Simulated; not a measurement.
# ReP: from a trial structure to a relaxed crystal

Method: DFT PBE, scalar-relativistic, plane waves, PAW. Cutoff 420 eV, Γ-centred k mesh, Gaussian smearing, no spin polarisation in the final step.

The start puts ReP on the nickel arsenide structure type (P6_3/mmc, No. 194), with Re in place of Ni, P in place of As, at a guessed volume.

```xyz
4
Lattice="3.6110 0.0000 0.0000 -1.8055 3.1272 0.0000 0.0000 0.0000 5.1585" Properties=species:S:1:pos:R:3 pbc="T T T"
Re    0.0000    0.0000    0.0000
Re    0.0000    0.0000    2.5793
P     0.0000    2.0848    1.2896
P     1.8055    1.0424    3.8689
```

Cell and atoms relax at zero pressure; the relaxation can't lower the symmetry of the start. After a coarse first stage the cell is made exact in the group found at 0.06 Å.

Energies over the elements count from the elements' standard structures at the same level, with no empirical corrections.

Task: Describe the relaxed structure.

Result: It keeps P6_3/mmc (No. 194). The result has the nickel arsenide (Re on Ni sites) structure. Conventional cell: a = 3.747 Å, c = 5.082 Å. Re has 6 P at 2.51 Å and 2 Re at 2.54 Å; around P lie 6 Re at 2.51 Å.

```
Re P
1.0
     3.74742    0.00000    0.00000
    -1.87371    3.24536    0.00000
     0.00000    0.00000    5.08190
Re P
2 2
Direct
  0.00000 0.00000 0.00000
  0.00000 0.00000 0.50000
  0.33333 0.66667 0.25000
  0.66667 0.33333 0.75000
```

Task: What are its volume, energy, density and gap?

Result: The volume per atom is 15.45 Å³ and the density is 11.67 g/cm³. The energy over the elements is 0.08 eV/atom and the gap on the 12×12×10 mesh is 0 eV (a metal).

The final run used a 12×12×10 mesh on its 4-atom cell and 0.10 eV smearing. For metals, differences of a few meV/atom aren't resolved. Spin–orbit coupling is left out. Symmetry constrained the relaxation, so the result can be a saddle point.

Cost: 3 runs of about 1.3 core-minutes in all, on Intel Xeon Platinum 8259CL (Skylake/Cascade Lake) (shared hosts).